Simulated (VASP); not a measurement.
# Hf: molecular dynamics at constant pressure, by LANGEVIN_GAMMA_L and PMASS

Hf, P6_3/mmc (no. 194), 180 atoms in the cell. PBE, molecular dynamics; PAW potentials Hf (PBE set).

| LANGEVIN_GAMMA_L | PMASS | Mean volume (Å³/atom) | Mean temperature of atoms and cell together (K) | Standard error of the mean temperature (K) | Relative fluctuation of the kinetic energy | Canonical value of that fluctuation | Time (s) |
|---|---|---|---|---|---|---|---|
| 5 | 5 | 22.600 | 696 | 2.8 | 0.062 | 0.061 | 79 |
| 5 | 100 | 22.599 | 695 | 2.6 | 0.062 | 0.061 | 71 |
| 5 | 1000 | 22.597 | 696 | 2.6 | 0.062 | 0.061 | 64 |
| 5 | 10000 | 22.593 | 696 | 3.0 | 0.062 | 0.061 | 79 |
| 1 | 500 | 22.599 | 696 | 2.9 | 0.062 | 0.061 | 64 |
| 50 | 500 | 22.595 | 695 | 2.6 | 0.062 | 0.061 | 88 |

Limits: the forces come from a machine-learned force field (ML_FF) trained on 36 atoms, 2x2x2 mesh in a run that isn't shown, not from a calculation at each step.

## Input of the first row

INCAR:
```
SYSTEM = Hf
ML_LMLFF = .True.
ML_MODE = run
IBRION = 0
ISYM = 0
ML_OUTBLOCK = 10
TEBEG = 700
TEEND = 700
MDALGO = 3
ISIF = 3
LANGEVIN_GAMMA = 5
LANGEVIN_GAMMA_L = 5
PMASS = 5
NSW = 20000
POTIM = 4.0
RANDOM_SEED = 764758 0 0
```

KPOINTS:
```
k-points
0
Gamma
  1 1 1
```

POSCAR:
```
Hf
1.0
   15.9835000000      0.0000000000      0.0000000000
    0.0000000000     16.6105404498      0.0000000000
    0.0000000000      0.0000000000     15.1734000000
Hf
180
Direct
    0.1000000000      0.0555555555      0.2500000000
    0.1000000000      0.0555555555      0.5833333333
    0.1000000000      0.0555555555      0.9166666667
    0.1000000000      0.3888888889      0.2500000000
    0.1000000000      0.3888888889      0.5833333333
    0.1000000000      0.3888888889      0.9166666667
    0.1000000000      0.7222222222      0.2500000000
    0.1000000000      0.7222222222      0.5833333333
    0.1000000000      0.7222222222      0.9166666667
    0.3000000000      0.0555555555      0.2500000000
    0.3000000000      0.0555555555      0.5833333333
    0.3000000000      0.0555555555      0.9166666667
    0.3000000000      0.3888888889      0.2500000000
    0.3000000000      0.3888888889      0.5833333333
    0.3000000000      0.3888888889      0.9166666667
    0.3000000000      0.7222222222      0.2500000000
    0.3000000000      0.7222222222      0.5833333333
    0.3000000000      0.7222222222      0.9166666667
    0.5000000000      0.0555555555      0.2500000000
    0.5000000000      0.0555555555      0.5833333333
    0.5000000000      0.0555555555      0.9166666667
    0.5000000000      0.3888888889      0.2500000000
    0.5000000000      0.3888888889      0.5833333333
    0.5000000000      0.3888888889      0.9166666667
    0.5000000000      0.7222222222      0.2500000000
    0.5000000000      0.7222222222      0.5833333333
    0.5000000000      0.7222222222      0.9166666667
    0.7000000000      0.0555555555      0.2500000000
    0.7000000000      0.0555555555      0.5833333333
    0.7000000000      0.0555555555      0.9166666667
    0.7000000000      0.3888888889      0.2500000000
    0.7000000000      0.3888888889      0.5833333333
    0.7000000000      0.3888888889      0.9166666667
    0.7000000000      0.7222222222      0.2500000000
    0.7000000000      0.7222222222      0.5833333333
    0.7000000000      0.7222222222      0.9166666667
    0.9000000000      0.0555555555      0.2500000000
    0.9000000000      0.0555555555      0.5833333333
    0.9000000000      0.0555555555      0.9166666667
    0.9000000000      0.3888888889      0.2500000000
    0.9000000000      0.3888888889      0.5833333333
    0.9000000000      0.3888888889      0.9166666667
    0.9000000000      0.7222222222      0.2500000000
    0.9000000000      0.7222222222      0.5833333333
    0.9000000000      0.7222222222      0.9166666667
    0.0000000000      0.2222222222      0.2500000000
    0.0000000000      0.2222222222      0.5833333333
    0.0000000000      0.2222222222      0.9166666667
    0.0000000000      0.5555555555      0.2500000000
    0.0000000000      0.5555555555      0.5833333333
    0.0000000000      0.5555555555      0.9166666667
    0.0000000000      0.8888888889      0.2500000000
    0.0000000000      0.8888888889      0.5833333333
    0.0000000000      0.8888888889      0.9166666667
    0.2000000000      0.2222222222      0.2500000000
    0.2000000000      0.2222222222      0.5833333333
    0.2000000000      0.2222222222      0.9166666667
    0.2000000000      0.5555555555      0.2500000000
    0.2000000000      0.5555555555      0.5833333333
    0.2000000000      0.5555555555      0.9166666667
    0.2000000000      0.8888888889      0.2500000000
    0.2000000000      0.8888888889      0.5833333333
    0.2000000000      0.8888888889      0.9166666667
    0.4000000000      0.2222222222      0.2500000000
    0.4000000000      0.2222222222      0.5833333333
    0.4000000000      0.2222222222      0.9166666667
    0.4000000000      0.5555555555      0.2500000000
    0.4000000000      0.5555555555      0.5833333333
    0.4000000000      0.5555555555      0.9166666667
[... 59 lines left out ...]
    0.8000000000      0.1111111111      0.7500000000
    0.8000000000      0.4444444445      0.0833333333
    0.8000000000      0.4444444445      0.4166666667
    0.8000000000      0.4444444445      0.7500000000
    0.8000000000      0.7777777778      0.0833333333
    0.8000000000      0.7777777778      0.4166666667
    0.8000000000      0.7777777778      0.7500000000
    0.1000000000      0.2777777778      0.0833333333
    0.1000000000      0.2777777778      0.4166666667
    0.1000000000      0.2777777778      0.7500000000
    0.1000000000      0.6111111111      0.0833333333
    0.1000000000      0.6111111111      0.4166666667
    0.1000000000      0.6111111111      0.7500000000
    0.1000000000      0.9444444444      0.0833333333
    0.1000000000      0.9444444444      0.4166666667
    0.1000000000      0.9444444444      0.7500000000
    0.3000000000      0.2777777778      0.0833333333
    0.3000000000      0.2777777778      0.4166666667
    0.3000000000      0.2777777778      0.7500000000
    0.3000000000      0.6111111111      0.0833333333
    0.3000000000      0.6111111111      0.4166666667
    0.3000000000      0.6111111111      0.7500000000
    0.3000000000      0.9444444444      0.0833333333
    0.3000000000      0.9444444444      0.4166666667
    0.3000000000      0.9444444444      0.7500000000
    0.5000000000      0.2777777778      0.0833333333
    0.5000000000      0.2777777778      0.4166666667
    0.5000000000      0.2777777778      0.7500000000
    0.5000000000      0.6111111111      0.0833333333
    0.5000000000      0.6111111111      0.4166666667
    0.5000000000      0.6111111111      0.7500000000
    0.5000000000      0.9444444444      0.0833333333
    0.5000000000      0.9444444444      0.4166666667
    0.5000000000      0.9444444444      0.7500000000
    0.7000000000      0.2777777778      0.0833333333
    0.7000000000      0.2777777778      0.4166666667
    0.7000000000      0.2777777778      0.7500000000
    0.7000000000      0.6111111111      0.0833333333
    0.7000000000      0.6111111111      0.4166666667
    0.7000000000      0.6111111111      0.7500000000
    0.7000000000      0.9444444444      0.0833333333
    0.7000000000      0.9444444444      0.4166666667
    0.7000000000      0.9444444444      0.7500000000
    0.9000000000      0.2777777778      0.0833333333
    0.9000000000      0.2777777778      0.4166666667
    0.9000000000      0.2777777778      0.7500000000
    0.9000000000      0.6111111111      0.0833333333
    0.9000000000      0.6111111111      0.4166666667
    0.9000000000      0.6111111111      0.7500000000
    0.9000000000      0.9444444444      0.0833333333
    0.9000000000      0.9444444444      0.4166666667
    0.9000000000      0.9444444444      0.7500000000
```

Commands:
```
cat potpaw_PBE.64/Hf/POTCAR > POTCAR
cp ../ML_FF ML_FF
mpirun -np 8 vasp_std > vasp.out
```

Changes of the last row against the first:
```
- LANGEVIN_GAMMA_L = 5
- PMASS = 5
+ LANGEVIN_GAMMA_L = 50
+ PMASS = 500
```

VASP 6.6.1 took 79 s on 8 cores (Intel Xeon Platinum 8559C (Emerald Rapids)), a shared host.
